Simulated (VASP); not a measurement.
Wanted: the native input for a VASP 6.6.1 run.

* Task: single point
* Functional: LDA
* Potentials or basis: VASP PAW LDA potentials, release 64 (Mn_pv, O)
* Cutoff: 520 eV
* k mesh: 7 × 7 × 7
* Occupations: gaussian, width 0.05 eV
* Spin: no spin polarisation
* Hubbard terms: Mn d U = 6 eV
* Further INCAR settings: ALGO = Normal; EDIFF = 1e-07

The structure of MnO lies in POSCAR:

```
MnO
1.0
    2.9694859100      0.0000000000      0.0000000000
   -1.4847429600      2.5716502300      0.0000000000
    0.0000000000      0.0000000000      2.8980711300
Mn O
1 1
Direct
    0.0000000000      0.0000000000      0.0000000000
    0.6666666667      0.3333333333      0.5000000000
```

Measurements of this composition are mostly on another form, of space group No. 225.

The input as run:

INCAR

```
SYSTEM = MnO
PREC = Accurate
ENCUT = 520
EDIFF = 1E-7
ISMEAR = 0
SIGMA = 0.05
LREAL = .False.
LASPH = .True.
NELM = 100
ALGO = Normal
ISIF = 2
LWAVE = .False.
LCHARG = .False.
LMAXMIX = 4
LDAU = .True.
LDAUTYPE = 2
LDAUL = 2 -1
LDAUU = 6 0
LDAUJ = 0 0
LDAUPRINT = 1
GGA = CA
```

KPOINTS

```
regular mesh
0
Gamma
  7 7 7
  0 0 0
```

Potentials or basis: VASP PAW LDA potentials, release 64 (Mn_pv, O).

Command:

```bash
$ cat potpaw_LDA.64/Mn_pv/POTCAR potpaw_LDA.64/O/POTCAR > POTCAR
$ mpirun -np 1 vasp_std > vasp.out
```

It gave:

The pressure is -36.6 GPa and the band gap on the k mesh is none (metal or under the smearing width).

Caveat: the pressure on the cell as given is tens of GPa; an odd number of electrons without spin polarisation forces a metal; a magnetic or distorted state may lie lower; the run has no spin polarisation; U without spin polarisation on a metal has little footing.

It took 6.2 s on 1 thread of Intel(R) Xeon(R) 6975P-C (Granite Rapids), with other jobs on the host, peak memory 0.13 GiB.
